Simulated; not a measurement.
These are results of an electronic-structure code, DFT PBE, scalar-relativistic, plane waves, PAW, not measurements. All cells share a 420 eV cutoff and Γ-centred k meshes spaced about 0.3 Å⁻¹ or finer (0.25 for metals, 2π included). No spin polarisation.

Relaxed structures of Si₆C, with energies over the first row. Coordination counts Si atoms around C (those within 1.25 times the shortest such distance or 1.15 times the sum of covalent radii, 1.27 where that leaves under three; a plus sign parts nearer from farther groups).

| # | form | sites | V (Å³/atom) | coordination | ΔE (meV/atom) |
| --- | --- | --- | --- | --- | --- |
| 1 | R-3 | Si 18f, 18f; C 6c | 16.9 | C 3 | 0 |
| 2 | I4_1/amd | Si 8e, 8e, 8e; C 4a | 17.2 | C 4 | 31 |

A further structure, relaxed alike:

```cif
data_structure
_symmetry_space_group_name_H-M 'R-3m:H'
_symmetry_Int_Tables_number 166
_cell_length_a 3.6598
_cell_length_b 3.6598
_cell_length_c 63.4849
_cell_angle_alpha 90.000
_cell_angle_beta 90.000
_cell_angle_gamma 120.000
_cell_volume 736.40
loop_
_atom_site_label
_atom_site_type_symbol
_atom_site_symmetry_multiplicity
_atom_site_Wyckoff_symbol
_atom_site_fract_x
_atom_site_fract_y
_atom_site_fract_z
_atom_site_occupancy
Si1 Si 6 c 0.00000 0.00000 0.72402 1
Si2 Si 6 c 0.33333 0.66667 0.78926 1
Si3 Si 6 c 0.33333 0.66667 0.82635 1
Si4 Si 6 c 0.66667 0.33333 0.73829 1
Si5 Si 6 c 0.66667 0.33333 0.77531 1
Si6 Si 6 c 0.33333 0.66667 0.68517 1
C1 C 6 c 0.00000 0.00000 0.69372 1
```

Q: Place it among the others.

A: It is the highest, 63 meV/atom above row 1, with space group R-3m (No. 166) and 17.5 Å³/atom. Counting Si atoms around C, this cell has C 1+3 and row 1 has C 3. This cell holds Si–Si nets (shortest 2.29 Å); row 1 holds Si–Si bonds in all directions (shortest 2.32 Å) and C–C pairs (shortest 1.59 Å). Around Si on its first site lie 1 C at 1.92 Å and 3 Si at 2.30 Å; Si on its second site is surrounded by 4 Si at 2.29–2.35 Å; Si on its third site has 4 Si at 2.29–2.35 Å; C is surrounded by 1 Si at 1.92 Å and 3 Si at 2.18 Å; 3 more sites not described.

Even the lowest cell shown lies +0.20 eV/atom against the elements' standard structures at this level. Trial moments fell under 0.15 μB along the way in I4_1/amd and R-3m; another start might hold them. With atoms moved at random, row 1 came back. Row 2 and the further cell had no clear such test and can be saddle points. Some candidate types were left out of the draw beforehand, so a known form may be missing.

Wall times, where recorded: PBE single point (4 runs, 14 atoms), 44 to 51 s each on one thread; PBE phonon run, 5 min on 3 threads; PBE cell relaxation (3 runs, 14 atoms), 30 s to 9.4 min each on one thread. They ran on Intel Xeon 6975P-C (Granite Rapids). Launch command of the longest: `dft run input.yaml --threads 1 --pin off --max-ram 2560MiB --backend cpu --events-out ev --progress --plain --runs-dir out`. The times give a sense of scale, and aren't a controlled comparison. The hosts were shared, and the program was a development build.
